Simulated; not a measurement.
Theory: DFT PBE, scalar-relativistic, plane waves, PAW. All cells share a 420 eV cutoff and Γ-centred k meshes spaced at most about 0.3 Å⁻¹ (about 0.25 or finer for metals, 2π included). No spin polarisation.

Temperature and zero-point effects are left out.

Two relaxed structures of SiC4:

1.

```
CELL_PARAMETERS angstrom
2.46991 0.00000 0.00000
-1.23495 2.13900 0.00000
0.00000 0.00000 26.71631
ATOMIC_POSITIONS crystal
Si 0.33333 0.66667 0.75000
Si 0.66667 0.33333 0.25000
C 0.33333 0.66667 0.91763
C 0.33333 0.66667 0.08237
C 0.33333 0.66667 0.41763
C 0.33333 0.66667 0.58237
C 0.66667 0.33333 0.58237
C 0.66667 0.33333 0.91763
C 0.66667 0.33333 0.08237
C 0.66667 0.33333 0.41763
```

2.

```
CELL_PARAMETERS angstrom
2.46992 0.00000 0.00000
-1.23496 2.13901 0.00000
0.00000 0.00000 26.65492
ATOMIC_POSITIONS crystal
Si 0.66667 0.33333 0.16749
Si 0.33333 0.66667 0.83251
C 0.66667 0.33333 0.00000
C 0.66667 0.33333 0.33523
C 0.66667 0.33333 0.50000
C 0.66667 0.33333 0.66476
C 0.33333 0.66667 0.00000
C 0.33333 0.66667 0.33524
C 0.33333 0.66667 0.50000
C 0.33333 0.66667 0.66477
```

Question: Which would you expect to be lower, and how large is the difference?

Answer: They are level within the accuracy (under 1 meV/atom apart). Cell 1 has space group P6_3/mmc (No. 194), 14.1 Å³/atom and no gap on its mesh; cell 2 has space group P-3m1 (No. 164), 14.1 Å³/atom and no gap. Cell 1 and cell 2 both hold Si–Si nets and C–C nets. Even the lower one lies +0.19 eV/atom against the reference forms of the elements (uncorrected), so neither is stable at this level. In cell 1, Si is surrounded by 6 Si at 2.47 Å; C on its first site has 3 C at 1.43 Å; C on its second site is surrounded by 3 C at 1.43 Å. In cell 2, around Si lie 6 Si at 2.47 Å; C on its first site is surrounded by 3 C at 1.43 Å; C on its second site has 3 C at 1.43 Å; 2 more sites not described. Both come from invented guesses.

For metals, differences of a few meV/atom aren't resolved. Weakly bound directions are ill-defined at this level, which has no dispersion term (P6_3/mmc, P-3m1), and this can change margins and order among such cells. Cells relaxed within their symmetry can be saddle points.
